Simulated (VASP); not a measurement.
# ZrO2 (Fm-3m) in VASP: further runs

Aim: see how the results for ZrO2 move with the level of theory and the settings. Levels: PBE, PBEsol, LDA. Tasks: single point.

Program: VASP 6.6.1. These are calculated values, not measurements. Logs are shortened: lines on timing, memory, paths and dates and some standing lists are left out, and cuts for length are marked.

**1. The structure**

Symmetry: Fm-3m, No. 225, cubic system. Conventional cell: a = 5.300 Å, b = 5.300 Å, c = 5.300 Å, α = 90.00°, β = 90.00°, γ = 90.00°. Zr (site symmetry m-3m) has 8 O at 2.29 Å as nearest neighbours. O (site symmetry -43m) is surrounded by 4 Zr at 2.29 Å.

The cell was built by a generator and needn't be a form met in nature.

**2. Single point, PBE**

Input file INCAR:

```
SYSTEM = ZrO2
PREC     = Accurate       ! precision mode
ENCUT    = 700            ! plane-wave cutoff, eV
EDIFF    = 1E-7           ! SCF threshold, eV
ISMEAR   = 0              ! smearing method
SIGMA    = 0.05           ! smearing width, eV
LREAL    = .FALSE.        ! projectors in reciprocal space
LASPH    = .TRUE.         ! aspherical terms in the spheres
NELM     = 80             ! most SCF steps
ALGO     = Fast           ! electronic algorithm
ISIF     = 2              ! what is computed and relaxed
LWAVE    = .FALSE.        ! write WAVECAR
LCHARG   = .FALSE.        ! write CHGCAR
GGA      = PE             ! functional
```

Input file KPOINTS:

```
regular mesh
0
G
  6 6 6
  0 0 0
```

Input file POSCAR:

```
ZrO2
1.0
    0.0000000000      2.6500000000      2.6500000000
    2.6500000000      0.0000000000      2.6500000000
    2.6500000000      2.6500000000      0.0000000000
Zr O
1 2
Direct
    0.0000000000      0.0000000000      0.0000000000
    0.2500000000      0.2500000000      0.2500000000
    0.7500000000      0.7500000000      0.7500000000
```

Potentials or basis: VASP PAW PBE potentials, release 64 (Zr_sv, O).

Run with:

```console
$ cat potpaw_PBE.64/Zr_sv/POTCAR potpaw_PBE.64/O/POTCAR > POTCAR
$ mpirun -np 1 vasp_std > vasp.out
```

OUTCAR:

```text
SYSTEM = ZrO2
   PREC = Accurate
   ENCUT = 700
   EDIFF = 1E-7
   ISMEAR = 0
   LREAL = .FALSE.
   LASPH = .TRUE.
   NELM = 80
   ISIF = 2
   GGA = PE

 ion  position               nearest neighbor table
   1  0.000  0.000  0.000-   3 2.29   3 2.29   3 2.29   2 2.29   3 2.29   2 2.29   2 2.29   2 2.29

   2  0.250  0.250  0.250-   1 2.29   1 2.29   1 2.29   1 2.29
   3  0.750  0.750  0.750-   1 2.29   1 2.29   1 2.29   1 2.29

  LATTYP: Found a face centered cubic cell.
 ALAT       =     5.3000000000

  Lattice vectors:

 A1 = (   0.0000000000,   2.6500000000,   2.6500000000)
 A2 = (   2.6500000000,   0.0000000000,   2.6500000000)
 A3 = (   2.6500000000,   2.6500000000,   0.0000000000)

Analysis of symmetry for initial positions (statically):
=====================================================================
 Subroutine PRICEL returns:
 Original cell was already a primitive cell.

 Routine SETGRP: Setting up the symmetry group for a
 face centered cubic supercell.

 Subroutine GETGRP returns: Found 48 space group operations
 (whereof 48 operations were pure point group operations)
 out of a pool of 48 trial point group operations.

The static configuration has the point symmetry O_h .

Analysis of symmetry for dynamics (positions and initial velocities):
=====================================================================
 Subroutine PRICEL returns:
 Original cell was already a primitive cell.

 Routine SETGRP: Setting up the symmetry group for a
 face centered cubic supercell.

 Subroutine GETGRP returns: Found 48 space group operations
 (whereof 48 operations were pure point group operations)
 out of a pool of 48 trial point group operations.

The dynamic configuration has the point symmetry O_h .

 Subroutine INISYM returns: Found 48 space group operations
 (whereof 48 operations are pure point group operations),
 and found     1 'primitive' translations

----------------------------------------------------------------------------------------

                                     Primitive cell

  volume of cell :      37.2192

  direct lattice vectors                    reciprocal lattice vectors
     0.000000000  2.650000000  2.650000000    -0.188679245  0.188679245  0.188679245
     2.650000000  0.000000000  2.650000000     0.188679245 -0.188679245  0.188679245
     2.650000000  2.650000000  0.000000000     0.188679245  0.188679245 -0.188679245

  length of vectors
     3.747665940  3.747665940  3.747665940     0.326802039  0.326802039  0.326802039

  position of ions in fractional coordinates (direct lattice)
     0.000000000  0.000000000  0.000000000
     0.250000000  0.250000000  0.250000000
     0.750000000  0.750000000  0.750000000

  ion indices of the primitive-cell ions
   primitive index   ion index
                 1           1
                 2           2
                 3           3

----------------------------------------------------------------------------------------

 KPOINTS: regular mesh

Automatic generation of k-mesh.
 Grid dimensions read from file:
 generate k-points for:    6    6    6

 Generating k-lattice:

  Cartesian coordinates                     Fractional coordinates (reciprocal lattice)
    -0.031446541  0.031446541  0.031446541     0.166666667  0.000000000  0.000000000
     0.031446541 -0.031446541  0.031446541     0.000000000  0.166666667  0.000000000
     0.031446541  0.031446541 -0.031446541     0.000000000  0.000000000  0.166666667

  Length of vectors
     0.054467007  0.054467007  0.054467007

  Shift w.r.t. Gamma in fractional coordinates (k-lattice)
     0.000000000  0.000000000  0.000000000

 Subroutine IBZKPT returns following result:
 ===========================================

 Found     16 irreducible k-points:

 Following reciprocal coordinates:
            Coordinates               Weight
  0.000000  0.000000  0.000000      1.000000
  0.166667  0.000000  0.000000      8.000000
  0.333333  0.000000  0.000000      8.000000
  0.500000  0.000000  0.000000      4.000000
  0.166667  0.166667  0.000000      6.000000
  0.333333  0.166667  0.000000     24.000000
[... 8 lines left out ...]
 -0.333333  0.333333  0.166667     24.000000
 -0.333333  0.500000  0.166667     12.000000
   k-points           NKPTS =     16   k-points in BZ     NKDIM =     16   number of bands    NBANDS=     16
   number of dos      NEDOS =    301   number of ions     NIONS =      3
   total plane-waves  NPLWV =  32768
   dimension x,y,z NGX =    32 NGY =   32 NGZ =   32
   dimension x,y,z NGXF=    64 NGYF=   64 NGZF=   64
   ions per type =               1   2
   NGX,Y,Z   is equivalent  to a cutoff of  14.20, 14.20, 14.20 a.u.
   NGXF,Y,Z  is equivalent  to a cutoff of  28.39, 28.39, 28.39 a.u.
 SYSTEM =  ZrO2
   PREC   = accura    normal or accurate (medium, high low for compatibility)
   ISTART =      0    job   : 0-new  1-cont  2-samecut
   ICHARG =      2    charge: 1-file 2-atom 10-const
   ISPIN  =      1    spin polarized calculation?
   LNONCOLLINEAR =      F non collinear calculations
   LSORBIT =      F    spin-orbit coupling
   LASPH  =      T    aspherical Exc in radial PAW
   ENCUT  =  700.0 eV  51.45 Ry    7.17 a.u.   8.08  8.08  8.08*2*pi/ulx,y,z
   NELM   =     80;   NELMIN=  2; NELMDL= -5     # of ELM steps
   EDIFF  = 0.1E-06   stopping-criterion for ELM
   LREAL  =      F    real-space projection
   EDIFFG = 0.1E-05   stopping-criterion for IOM
   NSW    =      0    number of steps for IOM
   IBRION =     -1    ionic relax: 0-MD 1-quasi-New 2-CG
   NFREE  =      0    steps in history (QN), initial steepest desc. (CG)
   ISIF   =      2    stress and relaxation
   ISYM   =      2    0-nonsym 1-usesym 2-fastsym
   POTIM  = 0.5000    time-step for ionic-motion
   TEBEG  =    0.0;   TEEND  =   0.0 temperature during run
   PSTRESS=    0.0 pullay stress
   NELECT =      24.0000    total number of electrons
   NUPDOWN=      -1.0000    fix difference up-down
   EMIN   =  10.00;   EMAX   =-10.00  energy-range for DOS
   EFERMI =   0.00;   METHOD = LEGACY
   ISMEAR =     0;   SIGMA  =   0.05  broadening in eV -4-tet -1-fermi 0-gaus
   EFERMI_NEDOS =   21; number of points for ismear=-14 and -15
   IALGO  =     68    algorithm
   IMIX   =      4    mixing-type and parameters
     AMIX     =   0.40;   BMIX     =  1.00
     AMIX_MAG =   1.60;   BMIX_MAG =  1.00
  volume/ion in A,a.u.               =      12.41        83.72
  Fermi-wavevector in a.u.,A,eV,Ry     =   1.414347  2.672729 27.216796  2.000378
  Thomas-Fermi vector in A             =   2.535899
   LORBIT       =      0    0 simple, 1 ext, 2 COOP (PROOUT), +10 PAW based schemes
   GGA     = PE    functional components
   LHFCALC =     F    Hartree Fock is set to
   AEXX    =    0.0000 exact exchange contribution
   IVDW    =     0    specifies the selected vdW correction
   LEPSILON=     F    determine dielectric tensor
   LRPA    =     F    only Hartree local field effects (RPA)
 non-spin polarized calculation
 RMM-DIIS sequential band-by-band and
 Gauss-broadening in eV      SIGMA  =   0.05
  energy-cutoff  :      700.00
  volume of cell :       37.22
 maximum number of plane-waves:      1588
   NGX = 17   NGY = 17   NGZ = 17

 number of electron      24.0000003 magnetization

 Free energy of the ion-electron system (eV)
  ---------------------------------------------------
  ext. energy  EPLUGINS =         0.00000000
  ---------------------------------------------------
  free energy    TOTEN  =       -28.33405615 eV

  energy without entropy =      -28.33405615  energy(sigma->0) =      -28.33405615

 E-fermi :   6.1306     XC(G=0): -11.1436

 val. band max:        5.9103266965   @ k =   0.5000   0.5000   0.0000
 cond. band min:       8.9201582005   @ k =   0.0000   0.0000   0.0000
 fundamental gap:      3.0098315039
 Fermi energy:         6.1305850939

 k-point     1 :       0.0000    0.0000    0.0000
  band No.  band energies     occupation
      1     -42.7583      2.00000
      2     -20.5564      2.00000
      3     -20.5564      2.00000
      4     -20.5564      2.00000
      5     -11.7136      2.00000
      6      -9.5944      2.00000
[... 8 lines left out ...]
     15      11.6060      0.00000
     16      13.8909      0.00000

 k-point     2 :       0.1667    0.0000    0.0000
  band No.  band energies     occupation
      1     -42.7524      2.00000
      2     -20.6584      2.00000
      3     -20.5668      2.00000
      4     -20.5668      2.00000
      5     -11.4532      2.00000
      6      -9.7876      2.00000
[... 8 lines left out ...]
     15      12.2246      0.00000
     16      13.3960      0.00000

 k-point     3 :       0.3333    0.0000    0.0000
  band No.  band energies     occupation
      1     -42.7404      2.00000
      2     -20.8512      2.00000
      3     -20.5874      2.00000
      4     -20.5874      2.00000
      5     -10.9904      2.00000
      6     -10.0607      2.00000
[... 8 lines left out ...]
     15      11.3317      0.00000
     16      14.4565      0.00000

 k-point     4 :       0.5000    0.0000    0.0000
  band No.  band energies     occupation
      1     -42.7344      2.00000
      2     -20.9426      2.00000
      3     -20.5976      2.00000
      4     -20.5976      2.00000
      5     -10.8591      2.00000
      6     -10.0706      2.00000
[... 8 lines left out ...]
     15      10.9560      0.00000
     16      14.5614      0.00000

 k-point     5 :       0.1667    0.1667    0.0000
  band No.  band energies     occupation
      1     -42.7504      2.00000
      2     -20.6685      2.00000
      3     -20.5820      2.00000
      4     -20.5820      2.00000
      5     -11.3572      2.00000
      6      -9.8564      2.00000
[... 8 lines left out ...]
     15      12.7290      0.00000
     16      13.3630      0.00000

 k-point     6 :       0.3333    0.1667    0.0000
  band No.  band energies     occupation
      1     -42.7404      2.00000
      2     -20.8077      2.00000
      3     -20.6156      2.00000
      4     -20.6050      2.00000
      5     -10.9245      2.00000
      6     -10.1223      2.00000
[... 8 lines left out ...]
     15      11.8437      0.00000
     16      12.8835      0.00000
[... 115 lines left out ...]
 k-point    13 :       0.5000    0.5000    0.0000
  band No.  band energies     occupation
      1     -42.7265      2.00000
      2     -20.9728      2.00000
      3     -20.6582      2.00000
      4     -20.6582      2.00000
      5     -10.5240      2.00000
      6     -10.1930      2.00000
[... 8 lines left out ...]
     15      10.7211      0.00000
     16      12.1793      0.00000

 k-point    14 :       0.5000    0.3333    0.1667
  band No.  band energies     occupation
      1     -42.7324      2.00000
      2     -20.8600      2.00000
      3     -20.7005      2.00000
      4     -20.6220      2.00000
      5     -10.5650      2.00000
      6     -10.3044      2.00000
[... 8 lines left out ...]
     15      11.6651      0.00000
     16      11.7956      0.00000

 k-point    15 :      -0.3333    0.3333    0.1667
  band No.  band energies     occupation
      1     -42.7284      2.00000
      2     -20.8575      2.00000
      3     -20.7651      2.00000
      4     -20.6368      2.00000
      5     -10.4807      2.00000
      6     -10.2840      2.00000
[... 8 lines left out ...]
     15      11.1243      0.00000
     16      11.7286      0.00000

 k-point    16 :      -0.3333    0.5000    0.1667
  band No.  band energies     occupation
      1     -42.7264      2.00000
      2     -20.8967      2.00000
      3     -20.7395      2.00000
      4     -20.6594      2.00000
      5     -10.4374      2.00000
      6     -10.2720      2.00000
[... 8 lines left out ...]
     15      10.9250      0.00000
     16      11.5901      0.00000

------------------------ aborting loop because EDIFF is reached ----------------------------------------

  FORCE on cell =-STRESS in cart. coord.  units (eV):
  Direction    XX          YY          ZZ          XY          YZ          ZX
  --------------------------------------------------------------------------------------
  -------------------------------------------------------------------------------------
  Total       -4.6518076     -4.6518076     -4.6518076     -0.0000000      0.0000000      0.0000000
  in kB     -200.2463966   -200.2463966   -200.2463966     -0.0000000      0.0000000      0.0000000
  external PRESSURE =    -200.2463966 kB  Pullay stress =       0.0000000 kB

 VOLUME and BASIS-vectors are now :
 -----------------------------------------------------------------------------
  energy-cutoff  :      700.00
  volume of cell :       37.22
      direct lattice vectors                 reciprocal lattice vectors
     0.000000000  2.650000000  2.650000000    -0.188679245  0.188679245  0.188679245
     2.650000000  0.000000000  2.650000000     0.188679245 -0.188679245  0.188679245
     2.650000000  2.650000000  0.000000000     0.188679245  0.188679245 -0.188679245

 POSITION                                       TOTAL-FORCE (eV/Angst)
 -----------------------------------------------------------------------------------
      0.00000      0.00000      0.00000        -0.000000      0.000000     -0.000000
      1.32500      1.32500      1.32500         0.000000      0.000000     -0.000000
      3.97500      3.97500      3.97500        -0.000000     -0.000000      0.000000
 -----------------------------------------------------------------------------------
    total drift:                                0.000000     -0.000000      0.000000

  FREE ENERGIE OF THE ION-ELECTRON SYSTEM (eV)
  ---------------------------------------------------
  free  energy   TOTEN  =       -28.3340561523 eV

  energy  without entropy=      -28.3340561523  energy(sigma->0) =      -28.33405615
```

It took 32 s on 1 thread of Intel Xeon Platinum 8488C (Sapphire Rapids), shared host; peak memory 0.18 GiB.

What came out:

```yaml
Free_energy: -28.3341 eV
Pressure: -20.0 GPa
Band_gap_on_the_k_mesh: 3.01 eV, indirect (least direct gap 3.37 eV)
```

Levels at points of the mesh, in eV from the valence-band top:
```
           k point  band 8  band 9  band 10  band 11  band 12  band 13  band 14  band 15  band 16
(0.00, 0.00, 0.00)   -4.57   -4.57    -0.49    -0.49    -0.49     3.01     3.01     5.70     7.98
(0.50, 0.00, 0.00)   -3.66   -2.35    -2.30    -1.53    -1.53     3.52     3.52     5.05     8.65
(0.50, 0.50, 0.00)   -2.92   -2.92    -1.34    -1.34     0.00     3.37     4.10     4.81     6.27
```

Caveat: so large a pressure means that the cell lies far from this level's equilibrium, or that cutoff or potentials fall short. A k mesh can miss the band edges.

[end of part 1 of 2]
